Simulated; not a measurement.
LaTe (rocksalt structure)

Method: PBE, scalar-relativistic; no spin polarisation; PAW, 420 eV, Γ-centred 10×10×10 mesh, 0.05 eV Gaussian smearing; PAW files: the program's generated set soft_2.

```cif
data_structure
_symmetry_space_group_name_H-M 'Fm-3m'
_symmetry_Int_Tables_number 225
_cell_length_a 6.4873
_cell_length_b 6.4873
_cell_length_c 6.4873
_cell_angle_alpha 90.000
_cell_angle_beta 90.000
_cell_angle_gamma 90.000
_cell_volume 273.02
loop_
_atom_site_label
_atom_site_type_symbol
_atom_site_symmetry_multiplicity
_atom_site_Wyckoff_symbol
_atom_site_fract_x
_atom_site_fract_y
_atom_site_fract_z
_atom_site_occupancy
La1 La 4 b 0.50000 0.00000 0.00000 1
Te1 Te 4 a 0.00000 0.00000 0.00000 1
```

The start was a prototype's sites filled with these elements; the Crystallography Open Database holds the compound in this structure.

Problem. Which orbitals carry the states at the Fermi level, and how many states are there?

Solution. Within 0.1 eV of it: La 5d 70 %, La 4f 23 % (shares among the projected shells). The density of states at the Fermi level is about 1.6 states/eV per cell, averaged over 0.3 eV.

Density of states (tetrahedra, averaged over 0.5 eV; states/eV per cell of 2 atoms; energy in eV from the Fermi level; projections on Löwdin-orthogonalised atomic orbitals, summed over sites):

```
    E  total  La 4f  Te 5p  La 5d  La 6s  La 5p
-5.10    0.3    0.0    0.2    0.1    0.1    0.0
-4.60    1.8    0.0    1.1    0.3    0.3    0.0
-4.10    1.4    0.0    1.0    0.2    0.2    0.0
-3.60    5.3    0.1    3.7    1.3    0.0    0.1
-3.10    2.6    0.1    1.9    0.5    0.0    0.1
-2.60    0.6    0.0    0.5    0.1    0.0    0.0
-2.10    0.0    0.0    0.0    0.0    0.0    0.0
-1.60    0.0    0.0    0.0    0.0    0.0    0.0
-1.10    0.3    0.0    0.0    0.3    0.0    0.0
-0.60    0.7    0.1    0.1    0.6    0.0    0.0
-0.10    1.4    0.3    0.1    0.9    0.0    0.0
 0.40    2.1    0.8    0.1    1.1    0.0    0.0
 0.90    9.1    7.2    0.0    1.5    0.1    0.0
 1.40   17.1   16.1    0.1    0.8    0.0    0.0
 1.90    5.2    2.2    0.2    2.5    0.1    0.0
```

With 27 valence electrons in the calculation's cell and no magnetic order, the bands, two electrons each, can't all be full or empty: band theory demands a metal. (Only strong correlation, outside this picture, could make a Mott insulator of it.) A formal count (La³⁺, Te²⁻) leaves 1 electron a formula unit beyond the anions' closed shells. It goes into the bands above the anion p states, which fits the metal found.

Spin–orbit coupling, which matters for such heavy elements, is left out. Spin polarisation wasn't tried.

Run time: a run of the PBE single point behind this (2 atoms in its input) took 20 s of wall time on 2 threads of Arm Neoverse N1, with a peak memory of 0.41 GiB. The command was `dft run input.yaml --threads 2 --pin off --max-ram 3072MiB --backend cpu --events-out ev --progress --plain --runs-dir out`. The host was shared with other jobs. The program was a development build.
